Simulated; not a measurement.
Polymorphs of Sc2Si2Se

Level of theory: DFT PBE, scalar-relativistic, plane waves, PAW. All cells share a 420 eV cutoff and Γ-centred k meshes spaced at most about 0.3 Å⁻¹ (about 0.25 or finer for metals, 2π included). No spin polarisation.

Formation energies are uncorrected and refer to the elements' standard structures at the same level.

These are static total energies at zero pressure. Only the structures computed here compete, so a lower one can exist. The reference form of Se is held partly by dispersion forces, which this level lacks.

Invented guesses were relaxed alike, and ends that match in structure were merged. ΔE counts from the first row. Coordination counts Se or Si atoms around Sc (for each partner element, those within 1.25 times its shortest distance or 1.15 times the sum of covalent radii, where it is the nearest in units of that sum or under 1.3). The ends were matched against large subsets of the Crystallography Open Database and the Materials Project, so a missing match doesn't prove that a structure is unreported.

```tsv
#	reached from	type and space group	atoms	Å³/atom	coordination	ΔE (meV/atom)	gap on mesh (eV)	in databases	checks
1	Ce2SeN2 type (P-3m1)	P-3m1 (No. 164)	5	19.2	Sc 7	0	0.00	no match	no imaginary mode on a 2×2×1 q mesh
2	random cell	R-3m (No. 166)	5	18.8	Sc 9	70	0.00	no match	-
3	SrFe2As2 type (Fmmm), changed on relaxing	I4/mmm (No. 139)	5	18.6	Sc 8	130	0.00	no match	-
4	random cell	P-6m2 (No. 187)	5	20.3	Sc 6	412	0.00	no match	-
5	random cell	I4/mmm (No. 139)	5	32.4	Sc 5	992	0.00	no match	-
```

The lowest: Space group P-3m1 (No. 164), trigonal, a = 3.740 Å, c = 7.911 Å. Around Sc lie 3 Se at 2.71 Å and 4 Si at 2.81–2.85 Å; Si has 3 Si at 2.40 Å and 4 Sc at 2.81–2.85 Å; Se is surrounded by 6 Sc at 2.71 Å. Its energy over the elements is −0.99 eV/atom. Whether it is stable depends on the other phases of the system, which aren't compared here. An observed structure of this formula, if there is one, may be missing.

Space group P-3m1 (No. 164). a = 3.740 Å, b = 3.740 Å, c = 7.911 Å, α = 90.00°, β = 90.00°, γ = 120.00°
```json
{"atom": "Sc", "site": "2d", "symmetry": "3m.", "x": "0.6667", "y": "0.3333", "z": "0.7938"}
{"atom": "Si", "site": "2d", "symmetry": "3m.", "x": "0.6667", "y": "0.3333", "z": "0.4336"}
{"atom": "Se", "site": "1a", "symmetry": "-3m.", "x": "0.0000", "y": "0.0000", "z": "0.0000"}
```

The second: Space group R-3m (No. 166), trigonal, a = 3.930 Å, c = 21.072 Å. Sc is surrounded by 3 Si at 2.79 Å, 3 Se at 2.86 Å and 3 Si at 2.97 Å; Si is surrounded by 3 Si at 2.29 Å, 3 Sc at 2.79 Å and 3 Sc at 2.97 Å; around Se lie 6 Sc at 2.86 Å. Counting Se or Si atoms around Sc, the first has Sc 7 and the second has Sc 9. The first and the second both hold Si–Si nets. Shaken at random and relaxed again, row 1 came back. Cells without such a test can be saddle points. Some structure types and database cells were kept out of the candidates from the start, so a known form may be missing.
